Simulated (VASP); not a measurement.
Write the native input for VASP 6.6.1 that does the following.

* Task: density of states
* Functional: PBE
* Potentials or basis: VASP PAW PBE potentials, release 64 (Lu, H)
* Cutoff: 520 eV
* k mesh: 12 × 12 × 12
* Occupations: gaussian, width 0.02 eV
* Spin: no spin polarisation
* Dipole correction: no
* k mesh for the DOS: 18 × 18 × 18
* Occupations for the DOS: tetrahedron
* Further INCAR settings: ALGO = Normal; EDIFF = 1e-06; NBANDS = 22

Crystal: LuH3.

```
Lu H
1.0
     3.22025    0.00000    0.00000
     0.00000    3.22025    0.00000
     0.00000    0.00000    3.22025
Lu H
1 3
Direct
  0.00000 0.00000 0.00000
  0.00000 0.50000 0.50000
  0.50000 0.00000 0.50000
  0.50000 0.50000 0.00000
```

The cell was built by a generator and needn't be a form met in nature.

One way to write it, as run:

POSCAR

```
LuH3
1.0
    3.2202546048      0.0000000000      0.0000000000
    0.0000000000      3.2202546048      0.0000000000
    0.0000000000      0.0000000000      3.2202546048
Lu H
1 3
Direct
    0.0000000000      0.0000000000      0.0000000000
    0.0000000000      0.5000000000      0.5000000000
    0.5000000000      0.0000000000      0.5000000000
    0.5000000000      0.5000000000      0.0000000000
```

INCAR.step1

```
SYSTEM = LuH3
PREC = Accurate
ENCUT = 520
EDIFF = 1E-6
ISMEAR = 0
SIGMA = 0.02
LREAL = .False.
LASPH = .True.
NELM = 60
ALGO = Normal
ISIF = 2
LWAVE = .False.
LCHARG = .True.
GGA = PE
NBANDS = 22
```

KPOINTS.step1

```
regular mesh
0
Gamma
  12 12 12
  0 0 0
```

INCAR.step2

```
SYSTEM = LuH3
PREC = Accurate
ENCUT = 520
EDIFF = 1E-6
ISMEAR = -5
SIGMA = 0.02
LREAL = .False.
LASPH = .True.
NELM = 60
ALGO = Normal
ISIF = 2
LWAVE = .False.
LCHARG = .False.
GGA = PE
LORBIT = 11
NBANDS = 22
NEDOS = 2001
ICHARG = 11
```

KPOINTS.step2

```
regular mesh
0
Gamma
  18 18 18
  0 0 0
```

Potentials or basis: VASP PAW PBE potentials, release 64 (Lu, H).

Run with:

```bash
$ cat potpaw_PBE.64/Lu/POTCAR potpaw_PBE.64/H/POTCAR > POTCAR
$ cp INCAR.step1 INCAR
$ cp KPOINTS.step1 KPOINTS
$ mpirun -np 1 vasp_std > vasp.out
$ cp INCAR.step2 INCAR
$ cp KPOINTS.step2 KPOINTS
$ mpirun -np 1 vasp_std > vasp.out
```

Results of the run:

```yaml
Valence_electrons_inside_the_program's_atomic_spheres: Lu 23.24; H 0.54
```

Wall time 62 s on 1 thread of Intel(R) Xeon(R) Platinum 8488C (Sapphire Rapids) (shared host), peak memory 0.27 GiB.
